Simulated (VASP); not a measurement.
# AgI in VASP: one cell, several levels of theory

Aim: gap, levels, forces and stress of AgI (zincblende), under +4.0 % strain along z alone at fixed geometry. Runs: PBE, r2SCAN. The results are then set beside those of the unnamed code for the same cell.

Program: VASP 6.6.1. PAW datasets, plane waves. Spin-unpolarised throughout; all numbers are computed.

### Step 1. The structure to begin with

The cell comes from an earlier relaxation with r2SCAN in another program, then strained, with the atoms relaxed again.

It is tetragonal, I-4m2 (No. 119); conventional cell a = 4.651 Å, c = 6.840 Å, 36.99 Å³ an atom. Near Ag stand 4 I at 2.89 Å; near I stand 4 Ag at 2.89 Å.

Coordinates:

```xyz
2
Lattice="0.0000 3.2886 3.4201 3.2886 0.0000 3.4201 3.2886 3.2886 0.0000" Properties=species:S:1:pos:R:3 pbc="T T T"
Ag    0.0000    0.0000    0.0000
I     1.6443    1.6443    1.7101
```

### Step 2. PBE at this geometry

INCAR

```
ENCUT = 520.000000
SIGMA = 0.020000
EDIFF = 1.00e-07
GGA = PE
PREC = Accurate
IBRION = -1
ISIF = 2
ISMEAR = -1
NBANDS = 16
NELM = 120
NSW = 0
LASPH = .TRUE.
LCHARG = .FALSE.
LWAVE = .FALSE.
LREAL = .FALSE.
```

KPOINTS

```
KPOINTS created by Atomic Simulation Environment
0
Gamma
6 6 6
0 0 0
```

KPOINTS_OPT

```
special points
6
Reciprocal
0.0000000000 0.0000000000 0.0000000000 1
-0.5000000000 -0.5000000000 0.0000000000 1
-0.3750000000 -0.3750000000 0.2500000000 1
-0.3750000000 0.0000000000 0.3750000000 1
0.0000000000 0.0000000000 0.5000000000 1
-0.5000000000 -0.2500000000 0.2500000000 1
```

POSCAR

```
Ag I
 1.0000000000000000
     0.0000000000000000    3.2885749401000002    3.4201179377000002
     3.2885749401000002    0.0000000000000000    3.4201179377000002
     3.2885749401000002    3.2885749401000002    0.0000000000000000
 Ag  I
   1   1
Cartesian
  0.0000000000000000  0.0000000000000000  0.0000000000000000
  1.6442874700500001  1.6442874700500001  1.7100589688500001
```

Potentials: the recommended PBE PAW datasets, 18 valence electrons in the neutral cell.

Run with:

```console
> mpirun -np 1 vasp_std
```

Standard output, without the iteration lines:

```text
POSCAR found type information on POSCAR AgI
 POSCAR found :  2 types and       2 ions
 LDA part: xc-table for (Slater+PW92), standard interpolation
 POSCAR, INCAR and KPOINTS ok, starting setup
 FFT: planning ... GRIDC
 FFT: planning ... GRID_SOFT
 FFT: planning ... GRID
 WAVECAR not read
 entering main loop
 Start KPOINTS_OPT (optional k-point list driver)
k-point batch [1-6\6]
```

OSZICAR:

```text
N       E                     dE             d eps       ncg     rms          rms(c)
DAV:   1     0.893873385099E+02    0.89387E+02   -0.77648E+03   960   0.949E+02
DAV:   2    -0.147088661557E+01   -0.90858E+02   -0.84996E+02  1176   0.187E+02
DAV:   3    -0.481504262384E+01   -0.33442E+01   -0.33374E+01  1240   0.377E+01
DAV:   4    -0.486742838461E+01   -0.52386E-01   -0.52384E-01  1440   0.437E+00
DAV:   5    -0.486759754737E+01   -0.16916E-03   -0.16916E-03  1336   0.233E-01    0.431E+00
DAV:   6    -0.478735421178E+01    0.80243E-01   -0.21243E-01  1096   0.644E+00    0.331E+00
DAV:   7    -0.478692981838E+01    0.42439E-03   -0.43358E-02  1096   0.122E+00    0.146E+00
DAV:   8    -0.478741349084E+01   -0.48367E-03   -0.28033E-03  1160   0.476E-01    0.260E-01
DAV:   9    -0.478764108143E+01   -0.22759E-03   -0.44267E-04  1224   0.245E-01    0.568E-02
DAV:  10    -0.478768017908E+01   -0.39098E-04   -0.29670E-05  1192   0.567E-02    0.207E-02
DAV:  11    -0.478772080004E+01   -0.40621E-04   -0.51560E-05  1128   0.505E-02    0.132E-02
DAV:  12    -0.478772054828E+01    0.25175E-06   -0.26920E-06  1192   0.155E-02    0.996E-03
DAV:  13    -0.478772080167E+01   -0.25338E-06   -0.10536E-06  1232   0.600E-03    0.167E-03
DAV:  14    -0.478772084523E+01   -0.43558E-07   -0.17734E-07  1064   0.320E-03
   1 F= -.47877208E+01 E0= -.47877208E+01  d E =-.815309E-12
       N       E                     dE             ncg
DAV:   1     0.120044361465E+04   -0.21050E+04      192
DAV:   2     0.630673629987E+03   -0.56977E+03      216
DAV:   3     0.609259810857E+03   -0.21414E+02      256
DAV:   4     0.608941322853E+03   -0.31849E+00      296
DAV:   5     0.608940462358E+03   -0.86050E-03      288
DAV:   6     0.608940442030E+03   -0.20328E-04      288
DAV:   7     0.608940441956E+03   -0.73615E-07      288
```

The lines after F= are the extra pass for the points of KPOINTS_OPT, at fixed density; their E is not a total energy.

Parts of OUTCAR:

```text
k-points           NKPTS =     30   k-points in BZ     NKDIM =     30   number of bands    NBANDS=     16

   NELECT =      18.0000    total number of electrons

   dimension x,y,z NGX =    36 NGY =   36 NGZ =   36
   dimension x,y,z NGXF=    72 NGYF=   72 NGZF=   72

  energy-cutoff  :      520.00
  volume of cell :       73.98
      direct lattice vectors                 reciprocal lattice vectors
     0.000000000  3.288574940  3.420117938    -0.152041541  0.152041541  0.146193789
     3.288574940  0.000000000  3.420117938     0.152041541 -0.152041541  0.146193789
     3.288574940  3.288574940  0.000000000     0.152041541  0.152041541 -0.146193789

 k-points in reciprocal lattice and weights: KPOINTS created by Atomic Simulation Env
   0.00000000  0.00000000  0.00000000       0.005
   0.16666667  0.00000000  0.00000000       0.037
   0.33333333 -0.00000000  0.00000000       0.037
   0.50000000  0.00000000  0.00000000       0.019
   0.16666667  0.16666667  0.00000000       0.009
   0.33333333  0.16666667  0.00000000       0.037
   0.50000000  0.16666667  0.00000000       0.037
  -0.33333333  0.16666667  0.00000000       0.037
[... 22 more k-points ...]

 E-fermi :   2.7857

 k-point     1 :       0.0000    0.0000    0.0000
  band No.  band energies     occupation
      1     -10.0905      2.00000
      2      -1.4852      2.00000
      3      -1.4635      2.00000
      4      -1.4635      2.00000
      5      -0.4696      2.00000
      6      -0.4437      2.00000
      7       2.2534      2.00000
      8       2.3229      2.00000
      9       2.3229      2.00000
     10       3.6465      0.00000
     11       8.1574      0.00000
     12       8.2053      0.00000
     13       8.2053      0.00000
     14      11.1520      0.00000
     15      12.0283      0.00000
     16      12.4849      0.00000

 k-point     2 :       0.1667    0.0000    0.0000
  band No.  band energies     occupation
      1     -10.0344      2.00000
      2      -1.4981      2.00000
      3      -1.4365      2.00000
      4      -1.4189      2.00000
      5      -0.4704      2.00000
      6      -0.4501      2.00000
      7       1.3799      2.00000
      8       2.1171      2.00000
      9       2.1684      2.00000
     10       4.4815      0.00000
     11       7.8869      0.00000
     12       8.4115      0.00000
     13       8.4724      0.00000
     14      11.4170      0.00000
     15      11.7263      0.00000
     16      11.9977      0.00000

 k-point     3 :       0.3333   -0.0000    0.0000
  band No.  band energies     occupation
      1      -9.9180      2.00000
      2      -1.4649      2.00000
      3      -1.3677      2.00000
      4      -1.3321      2.00000
      5      -0.4514      2.00000
      6      -0.4468      2.00000
      7       0.2250      2.00000
      8       1.8046      2.00000
      9       1.8697      2.00000
     10       5.0518      0.00000
     11       8.4238      0.00000
     12       8.6648      0.00000
     13       8.7546      0.00000
     14      11.4563      0.00000
     15      11.9010      0.00000
     16      11.9439      0.00000

 k-point     4 :       0.5000    0.0000    0.0000
  band No.  band energies     occupation
      1      -9.8576      2.00000
      2      -1.3565      2.00000
      3      -1.3341      2.00000
      4      -1.2913      2.00000
      5      -0.4336      2.00000
      6      -0.4268      2.00000
      7      -0.3394      2.00000
      8       1.6484      2.00000
      9       1.7210      2.00000
     10       5.0910      0.00000
     11       8.5261      0.00000
     12       8.7483      0.00000
     13       9.3742      0.00000
     14      11.4690      0.00000
     15      12.9647      0.00000
     16      13.1303      0.00000

 k-point     5 :       0.1667    0.1667    0.0000
  band No.  band energies     occupation
      1     -10.0194      2.00000
      2      -1.5557      2.00000
      3      -1.3786      2.00000
      4      -1.3786      2.00000
      5      -0.5011      2.00000
      6      -0.4284      2.00000
      7       1.4007      2.00000
      8       1.9254      2.00000
      9       1.9254      2.00000
     10       4.8121      0.00000
     11       7.3662      0.00000
     12       8.8456      0.00000
     13       8.8456      0.00000
     14      10.2736      0.00000
     15      12.6070      0.00000
     16      12.6571      0.00000

 k-point     6 :       0.3333    0.1667    0.0000
  band No.  band energies     occupation
      1      -9.9248      2.00000
      2      -1.5619      2.00000
      3      -1.2948      2.00000
      4      -1.2812      2.00000
      5      -0.5010      2.00000
      6      -0.4191      2.00000
      7       0.5356      2.00000
      8       1.5707      2.00000
      9       1.5942      2.00000
     10       5.5875      0.00000
     11       7.3701      0.00000
     12       8.7832      0.00000
     13       9.3340      0.00000
     14      10.7170      0.00000
     15      12.6028      0.00000
     16      13.0647      0.00000

 k-point     7 :       0.5000    0.1667    0.0000
  band No.  band energies     occupation
      1      -9.8426      2.00000
      2      -1.4362      2.00000
      3      -1.2293      2.00000
      4      -1.2112      2.00000
      5      -0.4546      2.00000
      6      -0.4270      2.00000
      7      -0.2393      2.00000
      8       1.2039      2.00000
      9       1.4935      2.00000
     10       5.7916      0.00000
     11       7.9209      0.00000
     12       9.1669      0.00000
     13       9.2639      0.00000
     14      11.7034      0.00000
     15      12.9135      0.00000
     16      13.0739      0.00000

 k-point     8 :      -0.3333    0.1667    0.0000
  band No.  band energies     occupation
      1      -9.8587      2.00000
      2      -1.3700      2.00000
      3      -1.3464      2.00000
      4      -1.2725      2.00000
      5      -0.4645      2.00000
      6      -0.4165      2.00000
      7      -0.0300      2.00000
      8       1.0974      2.00000
      9       1.7281      2.00000
     10       5.7610      0.00000
     11       8.1884      0.00000
     12       8.6688      0.00000
     13       9.0469      0.00000
     14      11.6134      0.00000
     15      12.3903      0.00000
     16      13.2981      0.00000

[... the tables of k-points 9 to 30 left out ...]

  Total       -0.1683356     -0.1683356     -0.3069919      0.0000000     -0.0000000      0.0000000
  in kB       -3.6458607     -3.6458607     -6.6489179      0.0000000     -0.0000000      0.0000000
  external PRESSURE =      -4.6468798 kB  Pullay stress =       0.0000000 kB

 POSITION                                       TOTAL-FORCE (eV/Angst)
 -----------------------------------------------------------------------------------
      0.00000      0.00000      0.00000        -0.000000     -0.000000     -0.000000
      1.64429      1.64429      1.71006         0.000000      0.000000      0.000000
 -----------------------------------------------------------------------------------
    total drift:                                0.000000      0.000000     -0.000000

  FREE ENERGIE OF THE ION-ELECTRON SYSTEM (eV)
  ---------------------------------------------------
  free  energy   TOTEN  =        -4.7877208452 eV

  energy  without entropy=       -4.7877208452  energy(sigma->0) =       -4.78772085
```

Hardware: 1 MPI rank of Intel Xeon Platinum 8488C, shared host.

The levels at the points of KPOINTS_OPT are read from vasprun.xml.

Near the gap, in eV above the top of the last filled band v; c is the band after it:

```tsv
point	v−1	v	c	c+1
Γ	0.00	0.00	1.32	5.83
X	-1.52	-1.52	3.87	4.00
U	-1.78	-1.20	4.07	5.05
K	-1.75	-1.26	3.91	4.94
L	-0.67	-0.60	2.77	6.20
W	-1.88	-1.42	4.59	5.34
```

Gap with PBE: 1.32 eV, direct (Γ). The pressure is -0.46 GPa; the forces vanish within 0.01 eV/Å.

[end of part 1 of 2]

Wall times with 2 atoms in the input: PBE single point, 50 s; r2SCAN single point, 1.8 min. They ran on one MPI rank of Intel Xeon Platinum 8488C. The times give a sense of scale, and aren't a controlled comparison. The machines were shared with other jobs, which can slow a run.
